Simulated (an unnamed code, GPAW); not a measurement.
Ge$_{2}$MoN$_{4}$: GLLB-SC, run from Python

These are simulated results from GPAW 26.7.0, not measurements. The cell was built from a prototype and was relaxed with r2SCAN in plane waves (unnamed code). It may be hypothetical. It is a single sheet, repeated along a and b, with vacuum along c. All runs are without spin polarisation.

In-plane lattice: a = 2.999 Å, b = 2.999 Å, γ = 120.0°; thickness between the outer nuclei 7.32 Å. Mo has 6 N at 2.11 Å; N has 1 Ge at 1.85 Å and 3 Mo at 2.11 Å; Ge has 4 N at 1.83–1.85 Å; N has 3 Ge at 1.83 Å.

GLLB-SC is a model potential. Its fundamental gap is the Kohn-Sham gap plus a derivative discontinuity, which the script evaluates at the band edges among the listed k points. Its total energy isn't variational and serves nothing here.

run.py reads:

```python
import json
from ase import Atoms
from gpaw import GPAW, PW, FermiDirac

atoms = Atoms(['Mo', 'N', 'N', 'Ge', 'Ge', 'N', 'N'],
              cell=[[2.99877426, 0.0, 0.0], [-1.49938713, 2.59701469, 0.0], [0.0, 0.0, 38.90927623]],
              scaled_positions=[[0.0, 0.0, 0.334110558], [0.333333333, 0.666666667, 0.365256875], [0.333333333, 0.666666667, 0.302964241], [0.333333333, 0.666666667, 0.41292489], [0.333333333, 0.666666667, 0.255296226], [0.666666667, 0.333333333, 0.428186983], [0.666666667, 0.333333333, 0.240034134]],
              pbc=True)
calc = GPAW(mode=PW(400), xc='GLLBSC', kpts={'size': (6, 6, 1), 'gamma': True},
            occupations=FermiDirac(0.02), maxiter=100, legacy_gpaw=True, txt='gpaw.txt')
atoms.calc = calc
res = {'energy': atoms.get_potential_energy(force_consistent=True)}
res['electrons'] = calc.get_number_of_electrons()
res['k'] = calc.get_ibz_k_points().tolist()
res['levels'] = [calc.get_eigenvalues(kpt=i).tolist() for i in range(len(res['k']))]
points = [[0.0, 0.0, 0.0], [0.5, 0.0, 0.0], [0.333333, 0.333333, 0.0], [-0.0625, 0.015625, 0.0]]
bands = calc.fixed_density(kpts=points, symmetry='off', nbands=round(res['electrons']) // 2 + 6, convergence={'bands': -2}, txt='bands.txt')
res['points'] = [bands.get_eigenvalues(kpt=i).tolist() for i in range(len(points))]
homo, lumo = bands.get_homo_lumo()
potential = calc.hamiltonian.xc.response.calculate_discontinuity_potential(homo, lumo)
res['discontinuity'] = bands.hamiltonian.xc.response.calculate_discontinuity(potential)
json.dump(res, open('results.json', 'w'))
print('free energy (eV):', round(res['energy'], 5))
```

Command: `python run.py`.

The log gpaw.txt, trimmed of paths, versions and times, then the last line on the terminal. An iter line gives the energy in eV and the logarithms of the changes of orbitals (plane waves alone) and density (c: converged):

```
___ ___ ___ _ _ _
 |   |   |_  | | | |

 | | | | | . | | | |

 |__ |  _|___|_____|  26.7.0
 |___|_|

Input parameters:
  kpts: {gamma: True,
         size: (6, 6, 1)}
  maxiter: 100
  mode: {ecut: 400.0,
         name: pw}
  occupations: {fixmagmom: False,
                name: fermi-dirac,
                width: 0.02}
  xc: GLLBSC

System changes: positions, numbers, cell, pbc, initial_charges, initial_magmoms

Initialize ...

species:
  Mo:
    name:    Molybdenum
    Z:       42.0
    valence: 14
    core:    28
    charge:  0.0  # [|e|]
    compensation charges:
      type: gauss
      rc: 0.38  # [Å]
      lmax: 2
    cutoffs:
      filter: 2.16  # [Å]
      core: 1.42  # [Å]
    projectors
    | kind |    occ | energy [eV] | rcut [Å] |

    |------|--------|-------------|----------|

    |   4s |  2.000 |     -65.802 |    1.238 |

    |   5s |  1.000 |      -6.523 |    1.238 |

    |   4p |  6.000 |     -40.247 |    1.296 |

    |   5p |  0.000 |      -2.799 |    1.296 |

    |   4d |  5.000 |      -6.061 |    1.296 |

    |    d |        |      21.151 |    1.296 |

    Using partial waves for Mo as LCAO basis

  N:
    name:    Nitrogen
    Z:       7.0
    valence: 5
    core:    2
    charge:  0.0  # [|e|]
    compensation charges:
      type: gauss
      rc: 0.18  # [Å]
      lmax: 2
    cutoffs:
      filter: 1.11  # [Å]
      core: 0.96  # [Å]
    projectors
    | kind |    occ | energy [eV] | rcut [Å] |

    |------|--------|-------------|----------|

    |   2s |  2.000 |     -22.351 |    0.603 |

    |   2p |  3.000 |     -10.227 |    0.529 |

    |    s |        |       4.860 |    0.603 |

    |    p |        |      16.985 |    0.529 |

    |    d |        |       0.000 |    0.577 |

    Using partial waves for N as LCAO basis

  Ge:
    name:    Germanium
    Z:       32.0
    valence: 4
    core:    28
    charge:  0.0  # [|e|]
    compensation charges:
      type: gauss
      rc: 0.32  # [Å]
      lmax: 2
    cutoffs:
      filter: 1.77  # [Å]
      core: 3.42  # [Å]
    projectors
    | kind |    occ | energy [eV] | rcut [Å] |

    |------|--------|-------------|----------|

    |   4s |  2.000 |     -13.001 |    1.005 |

    |   4p |  2.000 |      -5.408 |    1.005 |

    |    s |        |      14.211 |    1.005 |

    |    p |        |      21.803 |    1.005 |

    |    d |        |       0.000 |    1.005 |

    Using partial waves for Ge as LCAO basis

Reference energy: -230087.337059  # eV

Spin-paired calculation

Convergence criteria:
 Maximum [total energy] change in last 3 cyles: 0.0005 eV / valence electron
 Maximum integral of absolute [dens]ity change: 0.0001 electrons / valence electron
 Maximum integral of absolute [eigenst]ate change: 4e-08 eV^2 / valence electron
 Maximum number of scf [iter]ations: 100
 (Square brackets indicate name in SCF output, whereas a 'c' in
 the SCF output indicates the quantity has converged.)

Symmetries present (total): 6

  ( 1  1  0)  ( 1  0  0)  ( 0  1  0)  ( 0 -1  0)  (-1  0  0)  (-1 -1  0)
  ( 0 -1  0)  ( 0  1  0)  (-1 -1  0)  (-1  0  0)  ( 1  1  0)  ( 1  0  0)
  ( 0  0  1)  ( 0  0  1)  ( 0  0  1)  ( 0  0  1)  ( 0  0  1)  ( 0  0  1)

36 k-points: 6 x 6 x 1 Monkhorst-Pack grid + [1/12,1/12,0.000000]
7 k-points in the irreducible part of the Brillouin zone
       k-points in crystal coordinates                weights
   0:     0.00000000    0.00000000    0.00000000          1/36
   1:     0.16666667    0.00000000    0.00000000          6/36
   2:     0.33333333   -0.16666667    0.00000000          6/36
   3:     0.33333333    0.00000000    0.00000000          6/36
   4:     0.33333333    0.33333333    0.00000000          2/36
   5:     0.50000000    0.33333333    0.00000000         12/36
   6:     0.50000000    0.50000000    0.00000000          3/36

Wave functions: Plane wave expansion
  Cutoff energy: 400.000 eV
  Number of coefficients (min, max): 5431, 5601
  Pulay-stress correction: 0.000000 eV/Ang^3 (de/decut=0.000000)
  Using FFTW library
  ScaLapack parameters: grid=1x1, blocksize=None
  Wavefunction extrapolation:
    Improved wavefunction reuse through dual PAW basis

Occupation numbers: Fermi-Dirac:
  width: 0.0200  # eV

Eigensolver
   Davidson(niter=2)

Densities:
  Coarse grid: 14*14*180 grid
  Fine grid: 28*28*360 grid
  Total Charge: 0.000000

Density mixing:
  Method: separate
  Backend: msr1
  Linear mixing parameter: 0.05
  old densities: 10
  Width of damping distribution: 1.1
  Damping of long wavelength oscillations: 20

Hamiltonian:
  XC and Coulomb potentials evaluated on a 28*28*360 grid
  Using the GLLBSC Exchange-Correlation functional
  External potential:
    NoExternalPotential

XC parameters: GLLBSC functional being used consists of
  -----------------------------------------------------------------------
  | Weight | Module     | Description                                   |

  -----------------------------------------------------------------------
  |  1.000 | SCREENING  | GGA_X_PBE_SOL with 2 nearest neighbor stencil |

  |  1.000 | RESPONSE   | eps=0.0500 eV                                 |

  |  1.000 | XC         | GGA_C_PBE_SOL with 2 nearest neighbor stencil |

  -----------------------------------------------------------------------

Total number of cores used: 1

Number of atoms: 7
Number of atomic orbitals: 37
Number of bands in calculation: 30
Number of valence electrons: 42
Bands to converge: occupied

... initialized

Initializing position-dependent things.

Density initialized from atomic densities
Creating initial wave functions:
  30 bands from LCAO basis set
Positions:
   0 Mo     0.000000    0.000000   13.000000    ( 0.0000,  0.0000,  0.0000)
   1 N     -0.000000    1.731343   14.211881    ( 0.0000,  0.0000,  0.0000)
   2 N     -0.000000    1.731343   11.788119    ( 0.0000,  0.0000,  0.0000)
   3 Ge    -0.000000    1.731343   16.066609    ( 0.0000,  0.0000,  0.0000)
   4 Ge    -0.000000    1.731343    9.933391    ( 0.0000,  0.0000,  0.0000)
   5 N      1.499387    0.865672   16.660446    ( 0.0000,  0.0000,  0.0000)
   6 N      1.499387    0.865672    9.339554    ( 0.0000,  0.0000,  0.0000)

Unit cell:
           periodic     x           y           z      points  spacing
  1. axis:    yes    2.998774    0.000000    0.000000    14     0.1855
  2. axis:    yes   -1.499387    2.597015    0.000000    14     0.1855
  3. axis:    yes    0.000000    0.000000   38.909276   180     0.2162

  Lengths:   2.998774   2.998774  38.909276
  Angles:   90.000000  90.000000 120.000000

Effective grid spacing dv^(1/3) = 0.2048

iter:   1   -63.304255
iter:   2   -60.759466   -0.60  -0.72
iter:   3   -52.121086   -0.28  -0.77
iter:   4   -51.250646   -0.79  -1.24
iter:   5   -51.420751   -1.61  -1.40
iter:   6   -50.957349   -1.44  -1.46
iter:   7   -50.516246   -1.66  -1.58
iter:   8   -50.441006   -2.38  -2.24
iter:   9   -50.449017   -3.25  -2.40
iter:  10   -50.479159   -3.38  -2.52
iter:  11   -50.470368   -4.35  -2.99
iter:  12   -50.468851c  -4.78  -3.30
iter:  13   -50.473272c  -5.48  -3.60
iter:  14   -50.470852c  -6.04  -3.76
iter:  15   -50.470614c  -6.29  -4.18c
iter:  16   -50.471278c  -7.10  -4.31c
iter:  17   -50.471565c  -7.78c -4.69c

Converged after 17 iterations.

Energy contributions relative to reference atoms: (reference = -230087.337059)

Kinetic:        +64.051082
Potential:      -55.191394
External:        +0.000000
XC:             -59.107752
Entropy (-ST):   -0.000000
Local:           -0.223502
SIC:             +0.000000
--------------------------
Free energy:    -50.471565
Extrapolated:   -50.471565

GLLBSC response reference energy: -2.33451 eV (from HOMO)

Showing only first 2 kpts
 Kpt  Band  Eigenvalues  Occupancy
  0    19     -4.31072    2.00000
  0    20     -2.33395    2.00000
  0    21     -0.11768    0.00000
  0    22     -0.01406    0.00000

  1    19     -4.23227    2.00000
  1    20     -2.76113    2.00000
  1    21     -0.07399    0.00000
  1    22      0.30151    0.00000

Fermi level: -1.88957

Gap: 1.051 eV
Transition (v -> c):
  (s=0, k=0, n=20, [0.00, 0.00, 0.00]) -> (s=0, k=4, n=21, [0.33, 0.33, 0.00])
Direct/indirect transitions are different
Direct gap: 1.625 eV
Transition at: (s=0, k=4, n=20, [0.33, 0.33, 0.00])

free energy (eV): -50.47157
```

The gap in the log is over the mesh alone; results.json adds the listed points. GLLB-SC gives a gap of 1.40 eV (1.036 eV Kohn-Sham over the listed points plus 0.362 eV discontinuity). On the same cell, plane-wave PBE (unnamed code, 12×12×1 k points and the special points) gives a gap of 1.06 eV and r2SCAN a gap of 1.10 eV; on shared hosts these took about 34 and 70 core-seconds on the 7-atom cell. Semilocal gaps usually lie below measured ones.

Spin-orbit coupling is left out.
